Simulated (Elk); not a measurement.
## Pd (bcc type) with the speed of light scaled

```
Pd
1.0
    -1.56629    1.56629    1.56629
     1.56629   -1.56629    1.56629
     1.56629    1.56629   -1.56629
Pd
1
Direct
  0.00000 0.00000 0.00000
```

The cell is a prototype at a set volume, not relaxed; it needn't be the stable phase.

All numbers are PBE results (with spin–orbit coupling) from Elk 11.2.3 (with local patches), with a Γ-centred 17×17×17 k mesh, Fermi–Dirac smearing of 0.082 eV, R·Kmax = 7.5, lmax = 8, sphere radii Pd 2.44 bohr, no spin polarisation. Methods: all-electron APW+lo with Dirac cores.

Elk's basis wasn't converged run by run.

The speed of light is multiplied by the factor in the first column at a fixed cell: 100 is the non-relativistic limit, and factors under 1 make relativity stronger than in nature. Core levels are depths below the Fermi level (valence top where gapped); d and s states are counted within 12 eV under the Fermi level.

```csv
c/c0,"N(EF), interpolated DOS (states/eV/atom)",Pd 3s (eV),Pd 3p splitting (eV),centre of filled d (eV),filled s in the sphere (e),"sphere electrons − Z, Pd"
0.75,1.37,665.2,52.65,-2.26,?,-1.384
1,1.38,634.6,27.79,-2.21,0.34,-1.347
1.5,1.39,614.8,11.83,-2.18,0.31,?
100,1.37,600.0,0.00,-2.18,?,-1.295
```

Question: Fill in "sphere electrons − Z, Pd" for the row "1.5".

Answer: -1.319.

Question: Fill in "filled s in the sphere (e)" for the row "0.75".

Answer: 0.38.

Question: What belongs in the row "100", column "filled s in the sphere (e)"?

Answer: 0.29.

Run times: 4 timed runs behind this took 2.5 to 2.6 min of wall time each, on one thread of Arm Neoverse N1. Launch command: `OMP_NUM_THREADS=1 elk`. The hosts were shared with other jobs.
